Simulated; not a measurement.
Trial structure of Sb3S2, not yet relaxed:

```cif
data_structure
_symmetry_space_group_name_H-M 'Pm-3m'
_symmetry_Int_Tables_number 221
_cell_length_a 5.2704
_cell_length_b 5.2704
_cell_length_c 5.2704
_cell_angle_alpha 90.000
_cell_angle_beta 90.000
_cell_angle_gamma 90.000
_cell_volume 146.40
loop_
_atom_site_label
_atom_site_type_symbol
_atom_site_symmetry_multiplicity
_atom_site_Wyckoff_symbol
_atom_site_fract_x
_atom_site_fract_y
_atom_site_fract_z
_atom_site_occupancy
Sb1 Sb 3 d 0.50000 0.00000 0.00000 1
S1 S 1 b 0.50000 0.50000 0.50000 1
S2 S 1 a 0.00000 0.00000 0.00000 1
```

Level of theory: DFT PBE, scalar-relativistic, plane waves, PAW. Settings: cutoff 420 eV, Γ-centred mesh 4×4×4 on the computed 5-atom cell, Gaussian smearing of 0.10 eV; no spin polarisation.

Energies over the elements count from the elements' standard structures at the same level, with no fitted energy shifts.

Problem. How far from equilibrium is it?

Solution. The pressure is -1.1 GPa (it wants to contract), the largest force is 0.00 eV/Å (symmetry fixes the atoms), and the energy is +0.84 eV/atom against the elements. The shortest distance is 2.64 Å.

Problem. Is it a good guess?

Solution. A good one: relaxing gains under 0.1 eV/atom (the start's value is from the coarse mesh, so the gain is rough) in 7 ionic steps and ends at +0.80 eV/atom on the finer mesh. The symmetry stays Pm-3m (No. 221). The volume per atom shrinks by 3.8 %, from 29.3 to 28.2 Å³. The shortest distance goes from 2.64 Å (Sb–S) to 2.60 Å (Sb–S). Conventional cell: a = 5.203 Å. Sb is surrounded by 2 S at 2.60 Å, 4 S at 3.68 Å and 8 Sb at 3.68 Å; around S on its first site lie 12 Sb at 3.68 Å (long against covalent radii, as for large ions); around S on its second site lie 6 Sb at 2.60 Å.

The last run used an 8×8×8 mesh for its 5-atom cell and Gaussian smearing of 0.10 eV. These runs have no spin–orbit coupling, which can matter for Sb. An odd number of electrons in the primitive cell allows no gap without spin; a larger cell or a magnetic state could open one. S stands nearly free of neighbours here, and without spin polarisation the energy of such atoms comes out too high. The cell is a metal run without spin; a magnetic state may lie lower. The reference form of S is held partly by dispersion forces, which this level lacks. The relaxation can't lower the symmetry of the start, and the grade says only how near the guess is to its own end. Symmetry constrained the relaxation, so the result can be a saddle point. Another cell of Sb3S2 relaxed alike, in R-3m, lies 0.69 eV/atom lower, so this cell isn't the stable form at this level.

Wall times with 5 atoms in the input, where recorded: PBE single point, 3.2 s; PBE cell relaxation (3 runs), 10 s to 4.7 min each. They ran on one thread of Arm Neoverse V2. Launch command: `dft run input.yaml --threads 1 --pin off --max-ram 2560MiB --backend cpu --events-out ev --progress --plain --runs-dir out`. The times give a sense of scale, and aren't a controlled comparison. The hosts were shared, and the program was a development build.
